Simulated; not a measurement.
Runs of the program on MgSe. It takes space group P-6m2 (No. 187, hexagonal). The conventional cell has a = 4.490 Å, b = 4.490 Å, c = 2.759 Å, α = 90.00°, β = 90.00°, γ = 120.00°. Mg (site symmetry -6m2) has 2 Mg at 2.76 Å and 6 Se at 2.94 Å as nearest neighbours. Around Se (site symmetry -6m2) lie 2 Se at 2.76 Å and 6 Mg at 2.94 Å. The cell was built by a generator and needn't be a form met in nature.

```csv
task,level,cell,k mesh,cutoff (eV),points for each segment of the path,gap on the mesh (eV),pressure (GPa),relaxed volume (Å³/atom)
band structure,r2SCAN,as given,7 × 7 × 10,500,14,none,(a),-
band structure,BLYP,as given,7 × 7 × 10,420,14,none,(b),-
relaxation of cell and atoms,revPBE,relaxed,7 × 7 × 10,420,-,0.81,0.0,22.38
relaxation of cell and atoms,BLYP,relaxed,7 × 7 × 10,420,-,0.85,0.0,22.74
phonons,LDA,as given,5 × 5 × 7,420,-,none,-,-
```

Alike in all rows: potentials or basis built-in PAW; no spin polarisation; smearing fermi-dirac 0.05 eV.

Q: Estimate the missing entries.

A: (a) 1.8; (b) 5.2.

Caveats: the PAW data sets come from PBE, with cores solved anew for the run's functional, which leaves a small shift of forces and pressure; odd divisions of the mesh miss points on the zone boundary, where band edges often lie, so the gap on the mesh can be too wide (some runs); the plane-wave basis is chosen anew once the cell has moved, so the energies of steps on either side of that aren't comparable (some runs).

A k mesh can miss the band edges, and the runs leave out spin-orbit coupling on Se.

A gap of «none» marks a metal or a gap under the smearing width.

Runs at the PBE level aren't shown here.

Wall times: BLYP band structure (2 atoms), 4.9 s; LDA phonon run, 6.2 s; r2SCAN band structure (2 atoms), 13 s; revPBE cell relaxation (2 atoms), 29 s; BLYP cell relaxation (2 atoms), 29 s. They ran on 2 threads of Arm Neoverse V2. Launch command: `dft run input.yaml --threads 2 --pin off --max-ram 5632MiB --backend cpu --events-out ev --progress --plain --runs-dir out`. The times give a sense of scale, and aren't a controlled comparison. The hosts were shared, and the program was a development build.
